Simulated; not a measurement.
MgRe and its competing phases

Level of theory: DFT PBE, scalar-relativistic, plane waves, PAW. Settings: cutoff 420 eV, Γ-centred meshes spaced at most about 0.3 Å⁻¹, and about 0.25 Å⁻¹ or finer for metals (2π included), Gaussian smearing. No spin polarisation.

Formation energies are uncorrected and refer to the elements' standard structures at the same level.

All energies are static (0 K, no zero-point motion). Spin–orbit coupling, which can matter for Re, is left out.

The competitors are the elements and 1 reference phase of this chemical system (from databases or known types: MgRe3), relaxed at the same level; other known phases may be missing.

The candidate was reached from: ordered superstructure of fcc.

```cif
data_structure
_symmetry_space_group_name_H-M 'P4/mmm'
_symmetry_Int_Tables_number 123
_cell_length_a 2.6660
_cell_length_b 2.6660
_cell_length_c 4.5299
_cell_angle_alpha 90.000
_cell_angle_beta 90.000
_cell_angle_gamma 90.000
_cell_volume 32.20
loop_
_atom_site_label
_atom_site_type_symbol
_atom_site_symmetry_multiplicity
_atom_site_Wyckoff_symbol
_atom_site_fract_x
_atom_site_fract_y
_atom_site_fract_z
_atom_site_occupancy
Mg1 Mg 1 a 0.00000 0.00000 0.00000 1
Re1 Re 1 d 0.50000 0.50000 0.50000 1
```

Problem. Where does it stand against these competitors?

Solution. Not stable. Its formation energy is 0.392 eV/atom. The lowest competing mixture at this composition is this:

```csv
phase,space group,source,share of atoms,ΔE_f (eV/atom)
Mg,-,element,0.5000,-0.0019
Re,-,element,0.5000,-0.0017
```

The lowest database cells of Mg (-0.0019) and Re (-0.0017) lie slightly below the reference, hence the non-zero entries.

The mixture lies at -0.002 eV/atom, and the candidate lies 0.39 eV/atom above it. The candidate matches no cell in the subsets of the Crystallography Open Database and the Materials Project at hand. The margin is far too high for a likely synthesis. It has the CuAu (L1_0) type.
